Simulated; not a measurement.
Level of theory: DFT PBE, scalar-relativistic, plane waves, PAW. Cutoff 420 eV, Γ-centred meshes of about 0.25 Å⁻¹ or finer for metals and 0.3 Å⁻¹ for insulators (2π included), Gaussian smearing. No spin polarisation.

Temperature and zero-point effects are left out.

Compare these two cells of SnBi2O2, each relaxed at this level.

A.

```yaml
crystal:
  lattice:
    - [-1.91762, 1.91762, 7.38268]
    - [1.91762, -1.91762, 7.38268]
    - [1.91762, 1.91762, -7.38268]
  atoms:
    - { symbol: Sn, position: [0.66470, 0.66470, 0.00000] }
    - { symbol: Bi, position: [0.33494, 0.33494, 0.00000] }
    - { symbol: Bi, position: [0.00541, 0.00541, 0.00000] }
    - { symbol: O, position: [0.74747, 0.24747, 0.50000] }
    - { symbol: O, position: [0.24747, 0.74747, 0.50000] }
```

B.

```yaml
crystal:
  lattice:
    - [-1.92942, 1.92942, 7.38906]
    - [1.92942, -1.92942, 7.38906]
    - [1.92942, 1.92942, -7.38906]
  atoms:
    - { symbol: Sn, position: [0.00000, 0.00000, 0.00000] }
    - { symbol: Bi, position: [0.33925, 0.33925, 0.00000] }
    - { symbol: Bi, position: [0.66075, 0.66075, 0.00000] }
    - { symbol: O, position: [0.25000, 0.75000, 0.50000] }
    - { symbol: O, position: [0.75000, 0.25000, 0.50000] }
```

Task: Which placement of the atoms is lower in energy, and by how much?

Result: A is lower, by 147 meV/atom. The two share one framework of sites and differ in which element sits where. A has space group I4mm (No. 107), 21.7 Å³/atom and no gap on its mesh; B has space group I4/mmm (No. 139), 22.0 Å³/atom and no gap. Counting O atoms around Bi and Sn (those within 1.25 times the shortest such distance or 1.15 times the sum of covalent radii; the shortest distance is added where it is long for a bond; a slash parts the counts of unlike sites), A has Sn 4, Bi 4/8 from 4.1 Å and B has Sn 8 from 4.2 Å, Bi 4. Both come from trial cells of a structure search, whose lowest cell (P-3m1, 22.1 Å³/atom) lies 32 meV/atom below the lower of the two.

Spin–orbit coupling, which can matter for Bi, is left out. Cells relaxed within their symmetry can be saddle points.

Run times: 3 of the runs behind this (PBE cell relaxation; inputs of 5 atoms) needed 2.7 to 10 min of wall time each, on one thread of Intel Xeon Platinum 8259CL (Skylake/Cascade Lake). Launch command: `dft run input.yaml --threads 1 --pin off --max-ram 2560MiB --backend cpu --events-out ev --progress --plain --runs-dir out`. The hosts were shared, so the times are rough. The program was a development build.
